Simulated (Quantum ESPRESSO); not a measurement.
The system is PtS.

```
Pt S
1.0
     4.09073    0.00000    0.00000
    -2.04537    3.54268    0.00000
     0.00000    0.00000    6.69968
Pt S
2 2
Cartesian
  2.0454 1.1809 0.0000
  0.0000 2.3618 3.3498
  2.0454 1.1809 4.1886
  0.0000 2.3618 0.8388
```

The cell comes from a database or a generator and needn't be the stable form of this composition.

Base run:

| Quantity | Value |
| --- | --- |
| Program | Quantum ESPRESSO 7.5 |
| Functional | revPBE |
| Potentials or basis | PseudoDojo 0.4.1 SR LDA stringent |
| Cutoff | 1034 eV |
| Density cutoff | 4136 eV |
| k mesh | 5 × 5 × 3 |
| Occupations | gaussian, width 0.05 eV |
| Spin | collinear spin, ferromagnetic start |
| Starting moments | [2.0, 2.0, 0.0, 0.0] μB |
| Hubbard terms | Pt d U = 4 eV |

Its results: band gap on the k mesh none (metal or under the smearing width); pressure -12.2 GPa; net moment 0.00 μB per cell; largest force 0.236 eV/Å.

Task: After a change of settings the same cell gave: band gap on the k mesh none (metal or under the smearing width); pressure -19.0 GPa; net moment 0.00 μB per cell; largest force 0.217 eV/Å. Which change was it?
A. functional from revPBE to RPBE
B. functional from revPBE to PW91
C. functional from revPBE to PBE
D. functional from revPBE to LDA

Result: D.

LDA binds more tightly than revPBE, so the same cell stands under less pressure.

Caveats: the potentials were made for another functional, which shifts forces and pressure (some runs).

Run times: 6 timed runs behind this (inputs of 4 atoms) took 51 to 69 s of wall time each (median 60 s), on 2 MPI ranks of Arm Neoverse V2. For example: LDA+U single point, 51 s; PW91+U single point, 59 s; PBE+U single point, 60 s; RPBE+U single point, 65 s; revPBE+U single point, 69 s. Launch command: `OMP_NUM_THREADS=1 mpirun -n 2 pw.x -nk 2 -in pw.in > pw.out`. Each time covers all that its run computed. The hosts were shared with other jobs.
